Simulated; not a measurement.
Ga2SbN (ordering on wurtzite) by several functionals

All numbers come from an electronic-structure code. Non-magnetic throughout. Whether this structure exists isn't addressed.

The cell is an ordered 8-atom cell of Ga2SbN on the wurtzite lattice (P3m1); cell and atoms were relaxed with r2SCAN. Space group P3m1 (No. 156), trigonal; a = 3.744 Å, c = 12.709 Å in the conventional setting, 19.28 Å³ an atom. Around N lie 4 Ga at 1.94–2.20 Å; around Sb lie 4 Ga at 2.54–2.60 Å; around N lie 4 Ga at 1.92–2.21 Å; around Sb lie 4 Ga at 2.52–2.75 Å; around Ga lie 4 N at 1.94–2.21 Å; around Ga lie 4 Sb at 2.52–2.60 Å; around Ga lie 1 N at 1.92 Å and 3 Sb at 2.54 Å; around Ga lie 3 N at 2.20 Å and 1 Sb at 2.75 Å.

```yaml
crystal:
  lattice:
    - [3.74352, 0.00000, 0.00000]
    - [-1.87176, 3.24198, 0.00000]
    - [0.00000, 0.00000, 12.70927]
  atoms:
    - { symbol: N, position: [0.66667, 0.33333, 0.96914] }
    - { symbol: Sb, position: [0.66667, 0.33333, 0.52302] }
    - { symbol: N, position: [0.33333, 0.66667, 0.77917] }
    - { symbol: Sb, position: [0.33333, 0.66667, 0.21593] }
    - { symbol: Ga, position: [0.66667, 0.33333, 0.81672] }
    - { symbol: Ga, position: [0.66667, 0.33333, 0.31821] }
    - { symbol: Ga, position: [0.33333, 0.66667, 0.62820] }
    - { symbol: Ga, position: [0.33333, 0.66667, 0.99961] }
```

Relaxed lattice by functional, symmetry kept:

| functional | k mesh | a (Å) | c (Å) | volume (Å³/atom) |
| --- | --- | --- | --- | --- |
| PBE | 12×12×2 | 3.784 | 12.908 | 20.01 |
| r2SCAN | 12×12×2 | 3.744 | 12.709 | 19.28 |

On this one geometry the levels give:
```json
{"level": "PBE", "k mesh": "12×12×2", "gap (eV)": "none (overlap 0.66)", "kind": "–", "edges": "–", "least direct gap (eV)": "–", "rough cost": "60 core-seconds"}
{"level": "PBE+SOC", "k mesh": "12×12×2", "gap (eV)": "none (overlap 0.90)", "kind": "–", "edges": "–", "least direct gap (eV)": "–", "rough cost": "5 core-minutes"}
{"level": "r2SCAN", "k mesh": "12×12×2", "gap (eV)": "none (overlap 0.51)", "kind": "–", "edges": "–", "least direct gap (eV)": "–", "rough cost": "60 core-seconds"}
```
All runs use a smearing of 0.02 eV.
Wave cutoffs: 420 eV, 500 eV (r2SCAN).
Points off the special ones are mesh points or PBE's searched band edges, reused at the other levels.
Costs come from shared machines and give only the order; PBE's includes the band path. The runs had 4 threads of Intel(R) Xeon(R) Platinum 8259CL CPU @ 2.50GHz (Skylake/Cascade Lake), with other jobs on the host.

r2SCAN gives no gap: the lowest nominally empty band dips 0.51 eV below the top of the last filled one (its bottom at k = (0.083, 1/6, 0), the top at A), so the cell is a metal or semimetal at this level. With PBE+SOC the bands overlap by 0.90 eV (counted from 1, band 92 peaks at A and band 93 bottoms out at k = (0.083, 1/6, 0)): no gap.

No level opens a gap, but no hybrid is among them, and semilocal functionals can close a real gap.

Only the levels marked +SOC include spin-orbit coupling.

Coordinates of k points refer to the reciprocal vectors of the primitive cell of the runs.
